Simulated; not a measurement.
Two states of La3V2N5

```yaml
crystal:
  lattice:
    - [-0.08612, 4.10113, 0.01876]
    - [3.96098, -0.08612, -0.07066]
    - [2.12032, 1.95894, -10.38685]
  atoms:
    - { symbol: N, position: [0.91966, 0.44790, 0.17002] }
    - { symbol: N, position: [0.42832, 0.96145, 0.16697] }
    - { symbol: N, position: [0.07925, 0.56539, 0.81427] }
    - { symbol: La, position: [0.03994, 0.01954, 0.99347] }
    - { symbol: V, position: [0.33619, 0.37550, 0.21293] }
    - { symbol: V, position: [0.58662, 0.62155, 0.80619] }
    - { symbol: N, position: [0.28074, 0.30243, 0.38931] }
    - { symbol: N, position: [0.70707, 0.69600, 0.60121] }
    - { symbol: La, position: [0.79193, 0.86207, 0.37303] }
    - { symbol: La, position: [0.17218, 0.16620, 0.62509] }
```

Single point with PBE. Cutoff 420 eV, PAW datasets, 5×5×2 (shifted by 0, 0.5, 0 steps) k mesh, fermi-dirac filling (width 0.1 eV). The cell carries a charge of -2 e on a uniform background.

State A: V6 up (collinear spin). State B: no moments (no spin polarisation).

**Question.** Which state is lower, and how do they differ?

**Answer.** State A is lower by 21.8 meV an atom at zero smearing; in free energy at this smearing B lies +17.9 meV an atom from A.

```tsv
state	free energy (meV/atom)	largest moment in a small sphere (μB)	net moment (μB/cell)	gap on mesh (eV)	pressure (GPa)	largest force (eV/Å)
A	0.0	1.26	1.55	metal	n/a	2.57
B	17.9	0.00	0.00	metal	n/a	2.49
```

Origin: a cell with a point defect, so it need not be a known compound. Caveats: semilocal functionals often miss the gap of such magnets; the k mesh is coarse if the cell is a metal; atoms or cell far from equilibrium; charged cell with a uniform background.

Of two timed runs behind this (inputs of 10 atoms), the shorter took 60 s of wall time and the longer 1.8 min, on 2 threads (processor not recorded). The program was a development build.
